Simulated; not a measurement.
An ordered 8-atom cell of AlGaN2 on the wurtzite lattice (Pmc2_1) at its r2SCAN geometry, run at 2 levels of theory. All values are calculated for a non-magnetic cell, which may be hypothetical.

The r2SCAN input:
```yaml
crystal:
  lattice:
    - [3.1449082256, 0.0, 0.0]
    - [0.0, 5.4380181363, 0.0]
    - [0.0, 0.0, 5.0923341671]
  atoms:
    - { symbol: Al, position: [0.0, 0.3341566248, 0.0019454459] }
    - { symbol: Ga, position: [0.5, 0.8317273199, 0.0014171346] }
    - { symbol: Ga, position: [0.5, 0.1682726801, 0.5014171346] }
    - { symbol: Al, position: [0.0, 0.6658433752, 0.5019454459] }
    - { symbol: "N", position: [0.0, 0.3404186043, 0.6302188893] }
    - { symbol: "N", position: [0.5, 0.8266227423, 0.6164185302] }
    - { symbol: "N", position: [0.5, 0.1733772577, 0.1164185302] }
    - { symbol: "N", position: [0.0, 0.6595813957, 0.1302188893] }
kpoints:
  mp_grid: { grid: [8, 6, 6] }
  band_path:
    path:
      - [0.0, 0.0, 0.0]
      - [0.5, 0.0, 0.0]
      - [0.5, 0.5, 0.0]
      - [0.0, 0.5, 0.0]
      - [0.0, 0.0, 0.5]
      - [0.5, 0.0, 0.5]
      - [0.5, 0.5, 0.5]
      - [0.0, 0.5, 0.5]
      - [-0.015625, 0.0, 0.0]
    npoints: 1
hamiltonian:
  xc: r2scan
scf:
  occupations: { method: fixed }
  n_extra_bands: 6
output:
  forces: true
  stress: true
  eigenvalues: true
```

Main results, then, where recorded, the levels near the gap in eV from the Fermi energy (columns number the bands from 0), one row a point of the path (Γ, X, S, Y, Z, U, R, T, Γ–X (0.03)):
```
Crystal: 8 atoms, lattice volume = 87.089 Å³
Symmetry: 4 space group operations
Space group: Pmc21 (ITA 26)
```
```
Basis set: ecut = 500 eV, 2215 PW (Γ)
k-points: 80 of 288 (time reversal used)
SCF 1 converged in 8 iterations: F = -10209.721294 eV  dr2 = 2.38e-8
Free energy (F): -10209.721294 eV
Fermi energy:    8.179556 eV
--- Forces (eV/Å), atoms counted from 1 ---
  atom   1  Al      0.00000      0.00025     0.00000
  atom   2  Ga      0.00000    -0.00039    -0.00011
  atom   3  Ga      0.00000      0.00039    -0.00011
  atom   4  Al      0.00000    -0.00025     0.00000
  atom   5  N       0.00000      0.00016      0.00041
  atom   6  N       0.00000    -0.00060    -0.00045
  atom   7  N       0.00000      0.00060    -0.00045
  atom   8  N       0.00000    -0.00016      0.00041
--- Stress (GPa, compression-positive) ---
       -0.006534       0.000000       0.000000
        0.000000      -0.002724       0.000000
        0.000000       0.000000       0.004418
  P = ⅓ Tr σ = -0.0016 GPa (-0.016 kbar)
```
```tsv
band_21	band_22	band_23	band_24	band_25	band_26	band_27	band_28
-0.871	-0.580	-0.064	-0.008	0.000	3.565	5.795	6.283
-3.011	-1.950	-1.860	-1.656	-1.646	6.327	6.394	7.930
-2.373	-2.035	-1.909	-0.924	-0.625	5.667	6.193	6.470
-1.604	-0.647	-0.521	-0.447	-0.227	5.801	5.846	7.336
-1.564	-0.463	-0.463	-0.415	-0.415	5.480	5.480	6.048
-3.120	-1.419	-1.419	-1.114	-1.114	6.729	6.729	7.118
-1.707	-1.583	-1.583	-1.439	-1.439	5.290	5.290	5.715
-1.618	-1.371	-1.371	-0.864	-0.864	6.355	6.355	6.900
-0.875	-0.593	-0.065	-0.025	0.001	3.580	5.806	6.298
```

r2SCAN gives an indirect gap of 3.564 eV, from Γ–X (0.03 of the way from Γ) to Γ; the least direct gap is 3.565 eV at Γ. Least and direct gap differ so little that the kind isn't settled.

HSE06. Against the first input these blocks differ (the band path and keys that only write files left aside):
```yaml
kpoints:
  mp_grid: { grid: [6, 4, 4] }
hamiltonian:
  xc: hse06
```

```
Basis set: ecut = 420 eV, 1701 PW (Γ)
k-points: 36 of 96 (time reversal used)
SCF 1 stopped early in 2 iterations: F = -10184.266354 eV  dr2 = 4.18e-4
Exchange kernel: α = 0.2500, screened, ω = 0.2079 Å⁻¹, Wigner–Seitz truncation, v(0) = 1045.3232 eV·Å³, q-mesh 6×4×4
SCF 2 stopped early in 7 iterations: F = -10186.222603 eV  dr2 = 1.39e-6
hybrid outer 1: dexx = +2.418e-2 eV, tail = 6.63e-5 eV
SCF 3 converged in 5 iterations: F = -10186.221963 eV  dr2 = 3.97e-9
hybrid outer 2: dexx = +1.304e-6 eV, tail = 3.74e-8 eV, Δε = 2.01e-3 eV, ΔF = 2.35e-3 eV/Å
Free energy (F): -10186.221962 eV
Fermi energy:    7.571926 eV
--- Forces (eV/Å), atoms counted from 1 ---
  atom   1  Al      0.00000      0.03132      0.00630
  atom   2  Ga      0.00000    -0.03057      0.01643
  atom   3  Ga      0.00000      0.03057      0.01643
  atom   4  Al      0.00000    -0.03132      0.00630
  atom   5  N       0.00000    -0.02108    -0.02338
  atom   6  N       0.00000      0.01974      0.00068
  atom   7  N       0.00000    -0.01974      0.00068
  atom   8  N       0.00000      0.02108    -0.02338
--- Stress (GPa, compression-positive) ---
       -0.234766       0.000000       0.000000
        0.000000      -0.233152       0.000000
        0.000000       0.000000      -0.588436
  P = ⅓ Tr σ = -0.3521 GPa (-3.521 kbar)
```
```tsv
band_21	band_22	band_23	band_24	band_25	band_26	band_27	band_28
-0.920	-0.592	-0.069	-0.008	0.000	4.374	6.650	6.974
-3.219	-2.084	-1.964	-1.765	-1.730	7.051	7.111	8.942
-2.484	-2.122	-2.031	-0.991	-0.650	6.425	6.934	7.154
-1.715	-0.685	-0.546	-0.469	-0.236	6.638	6.732	8.137
-1.651	-0.488	-0.488	-0.438	-0.438	6.259	6.259	6.863
-3.313	-1.516	-1.516	-1.149	-1.149	7.542	7.542	7.882
-1.806	-1.657	-1.657	-1.492	-1.492	6.048	6.048	6.420
-1.713	-1.467	-1.467	-0.903	-0.903	7.175	7.175	7.685
-0.925	-0.605	-0.070	-0.025	0.001	4.389	6.661	6.989
```

The HSE06 gap is indirect, 4.373 eV (Γ–X (0.03 of the way from Γ) to Γ), below the direct gap of 4.374 eV at Γ. Least and direct gap differ so little that the kind isn't settled. With the atoms held, the mean pressure is -0.4 GPa (compression positive). (The program warns that its thresholds are loose for a hybrid's stress.)

The hybrids run on coarser meshes, which limits their stresses and small splittings of levels.

Totals of different functionals can't be compared.

Spin-orbit coupling is left out.

Cost: 5 timed runs behind this (inputs of 8 atoms) needed 12 s to 2.3 min of wall time each (median 37 s), on 4 threads of Arm Neoverse V1. For example: r2SCAN single point, 17 s; r2SCAN relaxation, 37 s; HSE06 single point, 2.3 min. Launch command: `dft run input.yaml --threads 4 --pin off --max-ram 6451MiB --backend cpu --events-out ev --progress --plain --runs-dir out`. Each time covers all that its run computed. The hosts were shared, so the times are rough. The program was a development build.
